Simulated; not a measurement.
Level of theory: DFT PBE, scalar-relativistic, plane waves, PAW. All cells share a 420 eV cutoff and Γ-centred k meshes spaced at most about 0.3 Å⁻¹ (2π included). No spin polarisation.

All energies are static (0 K, no zero-point motion).

Two forms of Si2Ge3C5 were relaxed alike.

1. Space group P3m1 (No. 156), trigonal, a = 3.190 Å, c = 13.070 Å. Around Si on its first site lie 4 C at 1.89–1.94 Å; around Si on its second site lie 4 C at 1.90–1.94 Å; Ge on its first site has 4 C at 1.97–1.99 Å; Ge on its second site has 4 C at 1.96–2.01 Å; C on its first site is surrounded by 1 Si at 1.90 Å and 3 Ge at 1.97 Å; 5 more sites not described.

2. Space group P3m1 (No. 156), trigonal, a = 3.190 Å, c = 13.070 Å. Around Si on its first site lie 4 C at 1.90–1.94 Å; Si on its second site is surrounded by 4 C at 1.89–1.94 Å; Ge on its first site has 4 C at 1.97–1.99 Å; Ge on its second site has 4 C at 1.97–2.01 Å; C on its first site is surrounded by 1 Si at 1.90 Å and 3 Ge at 1.97 Å; 5 more sites not described.

Question: Which placement of the atoms is lower in energy, and by how much?

Answer: They are level within the accuracy (under 1 meV/atom apart). The two share one framework of sites and differ in which element sits where. Cell 1 has space group P3m1 (No. 156), 11.5 Å³/atom and a gap of 1.76 eV on its mesh; cell 2 has space group P3m1 (No. 156), 11.5 Å³/atom and a gap of 1.82 eV. Counting C atoms around Ge and Si (those within 1.25 times the shortest such distance or 1.15 times the sum of covalent radii), cell 1 and cell 2 both have Si 4, Ge 4. Even the lower one lies +0.20 eV/atom against the reference forms of the elements (uncorrected), so neither is stable at this level. Both come from invented guesses.

Kohn–Sham gaps at this level usually fall short of measured ones. Cells relaxed within their symmetry can be saddle points.
